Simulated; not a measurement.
This input for NiAs-type GdN was spoiled on purpose:

```yaml
crystal:
  lattice:
    - [3.463000599988, 0.0, 0.0]
    - [-1.731500299994, 2.99904649291, 0.0]
    - [0.0, 0.0, 6.0778120879]
  atoms:
    - { symbol: Gd, position: [0.0, 0.0, 0.0], spin: 7.0 }
    - { symbol: Gd, position: [0.0, 0.0, 0.5], spin: 7.0 }
    - { symbol: "N", position: [0.3333333333333, 0.6666666666667, 0.25] }
    - { symbol: "N", position: [0.6666666666667, 0.3333333333333, 0.75] }
basis:
  ecutwfc: 420
  ecutrho_ratio: 4
kpoints:
  mp_grid: { grid: [10, 10, 8] }
hamiltonian:
  xc: pbe
scf:
  max_iter: 100
output:
  forces: true
  stress: true
magnetization:
  spin_polarized: true
```

Launched as:
```sh
dft run input.yaml --threads 2 --pin off --max-ram 2662MiB --backend cpu --events-out ev --progress --plain --runs-dir out
```

What is wrong with it?

No occupation method. Against the sound input: scf.occupations: {"method": "gaussian", "width": 0.05} → null (the cap on iterations is only a precaution).

What the program printed:

```
Error: YAML parse error: `scf.occupations.method` is required: fixed only where the cell keeps a band gap throughout the run, explicit beside scf.occupations.values (under evaluate: without them), else a smearing such as fermi_dirac (scf.occupations.width is optional; its entry in the input reference gives the default)
```

The input was refused before any iteration. It ran for 0.02 s on 2 threads of Arm Neoverse V2 (shared host), peak memory 0.022 GiB. The run before the change (PBE, 420 eV, 10×10×8 mesh) gave:

```tsv
run	P (GPa)	gap on the mesh (eV)	cell moment (μB)	largest force component (eV/Å)
sound	0.0	metal	14.00	0.000
```

The two runs also differ in their start: the sound one had the moments 7.54, 7.54, 0.00, 0.00 μB typed, and went on from the state of an earlier run.

The start was a prototype's sites filled with these elements. The Crystallography Open Database lists the compound in space group Fm-3m (rock salt), so this is a trial structure.

Of that run: Exchange splits the half-filled 4f shell away from the Fermi level; the metal comes from a small overlap of other bands, which can be the functional's gap error. The run wasn't fully tested for a lower electronic state.
